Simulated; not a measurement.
**LaS in the WC-type structure**

The computed numbers are results of r²SCAN, scalar-relativistic (no spin polarisation) in a plane-wave PAW code at 500 eV, Γ-centred 10×10×10 mesh, 0.05 eV Gaussian smearing; PAW files: the program's generated set soft_2.

```
CELL_PARAMETERS angstrom
3.97896 0.00000 0.00000
-1.98948 3.44588 0.00000
0.00000 0.00000 3.79188
ATOMIC_POSITIONS crystal
La 0.00000 0.00000 0.00000
S 0.66667 0.33333 0.50000
```

This is a trial structure; measured cells of the compound in the Crystallography Open Database are in space group Fm-3m (rock salt).

The cell has space group P-6m2 (read at 0.01 Å). In it the stress is 0.10, 0.10, -0.02, 0.00, 0.00, 0.00 GPa, so the shape isn't fully relaxed, and the largest force component 0.000 eV/Å. Each change below starts from this cell, without further relaxation. Stress is in GPa, positive in compression, in the order xx, yy, zz, yz, xz, xy; energies are counted from the cell above and are free energies with the smearing's entropy, which match forces and stress in a metal.

What happens when atom 2 (S) is moved by 0.02 Å along x?

The energy changes by 0.8 meV per cell, and the force on it along the shift is -0.079 eV/Å (−F/u = 3.97 eV/Å²). Stress: 0.11, 0.11, -0.01, 0.00, 0.00, -0.21.
```tsv
atom	Fx (eV/Å)	Fy	Fz
La1	0.079	-0.002	0.000
S2	-0.079	0.002	0.000
```

What stress follows from an engineering strain of 1 % in yz, atoms carried along?

0.11, 0.12, -0.02, -0.42, 0.00, 0.00 GPa; the energy changes by 0.7 meV per cell.
The change of the stress over the strain gives a clamped-atom stiffness of about 42 GPa for this component.

All atoms and the cell are disturbed at random:
```xyz
2
Lattice="3.9998 0.0082 0.0116 -1.9927 3.4615 0.0280 0.0111 0.0372 3.7722" Properties=species:S:1:pos:R:3 pbc="T T T"
La    0.1408   -0.1587    0.1133
S     1.8670    1.3366    1.7899
```
Give the energy change, the stress and the forces.

547.3 meV per cell; stress -0.71, 9.13, 7.07, -5.42, 0.64, 2.96 GPa.
```
atom  Fx (eV/Å)      Fy      Fz
 La1     -0.599   1.784  -1.770
  S2      0.599  -1.784   1.770
```

No spin–orbit coupling, a notable omission for heavy elements. The cell is a metal with an odd number of electrons, and spin polarisation wasn't tried.

Time and hardware: 4 timed runs behind this (r2SCAN single point; inputs of 2 atoms) took 22 to 39 s of wall time each, on 2 threads of Arm Neoverse V2. Launch command: `dft run input.yaml --threads 2 --pin off --max-ram 2662MiB --backend cpu --events-out ev --progress --plain --runs-dir out`. The hosts were shared, so the times are rough. The program was a development build.
